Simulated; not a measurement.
# ReO3-type BiBr3

Computed with an electronic-structure code (plane waves, PAW, 420 eV cutoff): PBE, scalar-relativistic, no spin polarisation, Γ-centred 6×6×6 mesh, 0.05 eV Gaussian smearing; PAW files: the program's generated set soft_2.

```
CELL_PARAMETERS angstrom
5.73541 0.00000 0.00000
0.00000 5.73541 0.00000
0.00000 0.00000 5.73541
ATOMIC_POSITIONS crystal
Bi 0.00000 0.00000 0.00000
Br 0.50000 0.00000 0.00000
Br 0.00000 0.00000 0.50000
Br 0.00000 0.50000 0.00000
```

This is a trial structure; measured cells of the compound in the Crystallography Open Database are in space groups C2/m, P21/c. The ideal cubic cell shuts out tilts of the octahedra, which such structures often take.

Elastic constants come from the stress of slightly strained cells with relaxed atoms, in GPa, Voigt order xx, yy, zz, yz, xz, xy in the Cartesian frame of the vectors above.

```
67.79  5.04  5.04  0.00  0.00  0.00
 5.04 67.79  5.04  0.00  0.00  0.00
 5.04  5.04 67.79  0.00  0.00  0.00
 0.00  0.00  0.00  4.93  0.00  0.00
 0.00  0.00  0.00  0.00  4.93  0.00
 0.00  0.00  0.00  0.00  0.00  4.93
```

**Question.** Work out the Voigt, Reuss and Hill moduli.

**Answer.** Voigt: K = (C11 + C22 + C33 + 2(C12 + C13 + C23))/9 = 26 GPa, G = (C11 + C22 + C33 − C12 − C13 − C23 + 3(C44 + C55 + C66))/15 = 15.5 GPa. Reuss, from the compliances S = C⁻¹: K = 26 GPa, G = 7.4 GPa. Hill means: K = 26 GPa, G = 11.5 GPa.

**Question.** And Young's modulus, Poisson's ratio, Pugh's ratio and the anisotropy?

**Answer.** E = 9KG/(3K + G) = 30 GPa, ν = (3K − 2G)/(6K + 2G) = 0.31, K/G = 2.26 (over the 1.75 that Pugh's rule, made for metals, takes as the line between brittle and ductile), universal anisotropy index 5G_V/G_R + K_V/K_R − 6 = 5.4. The eigenvalues of C are 4.9, 4.9, 4.9, 63, 63, 78 GPa, all positive.

Voigt's and Reuss's shear moduli differ by over a factor of two, so their mean gives no reliable sound velocity or Debye temperature.

For a cubic crystal three numbers say it all: C11 = 67.8, C12 = 5.0, C44 = 4.9 GPa. K = (C11 + 2C12)/3 = 26.0 GPa. The two shear moduli are C44 and C′ = (C11 − C12)/2 = 31.4 GPa, so Zener's ratio C44/C′ is 0.16: the crystal is stiffest along ⟨100⟩ and softest along ⟨111⟩. The Cauchy pressure C12 − C44 is 0.1 GPa; pair forces would make it zero if every atom sat on a centre of inversion, as here.

The equation of state, an independent route, gives B0 = 26 GPa, against 26 GPa here.

Run time: 27 s on 2 threads of Arm Neoverse V2 (shared host), peak memory 0.53 GiB.

 Scalar-relativistic only: spin–orbit splittings of the heavy atoms' levels are missing.
